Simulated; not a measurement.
# Si started on an Al site in zincblende AlP, 64 atoms, charge +1

All numbers come from an electronic-structure code (PAW, plane waves, no spin–orbit coupling) at the single k point (¼, ¼, ¼) without its symmetry partners. The atoms were relaxed with PBEsol in a fixed cell; other functionals are single points on those atoms unless said otherwise. The valence top and gap of the host come from its small cell on a dense mesh, with the band extrema sought between the mesh points, lined up by the mean potential, PBEsol gap 1.45 eV, HSE06 gap 2.28 eV. The charge correction uses an assumed dielectric constant of 9.8.

Cell: a = 10.940 Å, b = 10.940 Å, c = 10.940 Å, α = 90.00°, β = 90.00°, γ = 90.00°.

Nearest atoms after relaxation, from the placed atom (for vacancies from the middle of the vacant sites): P at 2.29 Å, P at 2.29 Å, P at 2.29 Å, P at 2.29 Å.

Chemical potentials μ are those of reference phases of the elements at zero temperature by the same functional (the usual solids, diamond for C, grey Sn, and the molecules H2, N2, O2, F2, Cl2, Br2 and S8).

| functional | E(defect) − E(host) − Σ nμ + q·E_VBM (eV) | monopole (eV) | alignment (eV) | formation energy at E_F = VBM (eV) | moment (μB) | wall time, shared host |
| --- | --- | --- | --- | --- | --- | --- |
| PBEsol | -0.17 | 0.19 | 0.00 | 0.02 | 0 (no spin) | 32 s on 8 threads of Neoverse-V1 (relaxation) |

Q: Estimate the formation energy and moment that HSE06 gives on these atoms.

A: -0.17 eV at E_F = VBM (-0.37 eV before the monopole term 0.19 eV and the alignment 0.01 eV), moment 0 (no spin).

Q: How does the monopole term follow by hand for this cubic cell?

A: q²·α·e²/(4πε₀)/(2εL) with the Madelung constant α = 2.837 and e²/4πε₀ = 14.40 eV·Å: 1 × 2.837 × 14.40 / (2 × 9.8 × 10.940) = 0.19 eV.

HSE06 one-electron levels near the gap (the ten most localised at most), from the host's valence top, not corrected for the charge's images:

```csv
level (eV),spin,filling,atoms sharing it,element of the atom with most weight
-0.17,both,2.00,49.4,spread
-0.17,both,2.00,49.4,spread
```

All elements are taken at their own reference at once; growth conditions shift these energies, within the limits that competing phases set.

One k point and a cell of this size can leave errors of several tenths of an eV in such numbers.
